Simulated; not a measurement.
Trial structure of CdSe, not yet relaxed:

```xyz
8
Lattice="6.4035 0.0000 0.0000 0.0000 4.1740 0.0000 0.0000 0.0000 6.7873" Properties=species:S:1:pos:R:3 pbc="T T T"
Cd    0.6403    1.0435    4.4796
Cd    2.5614    3.1305    1.0860
Cd    3.8421    1.0435    5.7013
Cd    5.7631    3.1305    2.3077
Se    4.6105    1.0435    3.4276
Se    4.9947    3.1305    0.0339
Se    1.4088    1.0435    6.7533
Se    1.7930    3.1305    3.3597
```

Theory: DFT PBE, scalar-relativistic, plane waves, PAW. Cutoff 420 eV; k points 4×4×4 on the computed 8-atom cell (Γ-centred); Gaussian smearing, width 0.10 eV; no spin polarisation.

Energies over the elements count from the elements' standard structures at the same level, with no fitted energy shifts.

Question: Estimate its pressure, forces and energy as it stands.

Answer: The pressure is 14.2 GPa (the mean over three directions, positive in compression), the largest force is 1.41 eV/Å, and the energy is −0.30 eV/atom against the elements. The shortest distance is 2.40 Å.

Question: How much does it gain on relaxing, and where does it end?

Answer: Relaxing gains about 0.25 eV/atom in 26 ionic steps and ends at −0.557 eV/atom on the finer mesh. The symmetry stays Pnma (No. 62). The volume per atom grows by 51.7 %, from 22.7 to 34.4 Å³. The shortest distance goes from 2.40 Å (Cd–Se) to 2.63 Å (Cd–Se). Conventional cell: a = 8.170 Å, b = 4.506 Å, c = 7.478 Å. Cd has 4 Se at 2.63–2.75 Å; Se has 4 Cd at 2.63–2.75 Å.

The last run used a 4×6×4 mesh (in the run's order of axes) for its 8-atom cell and Gaussian smearing of 0.02 eV. The reference form of Se is held partly by dispersion forces, which this level lacks. The relaxation can't lower the symmetry of the start. A later test with randomly moved atoms came back to the same energy, though modes that don't fit the test's cell weren't probed.

Wall time of the runs with 8 atoms in the input, where recorded: PBE single point, 11 s; PBE cell relaxation (3 runs), 51 s to 6.8 min each. They ran on one thread of AMD EPYC 9R14 (Zen 4). Launch command: `dft run input.yaml --threads 1 --pin off --max-ram 2560MiB --backend cpu --events-out ev --progress --plain --runs-dir out`. This isn't a like-for-like benchmark. The hosts were shared, and the program was a development build.
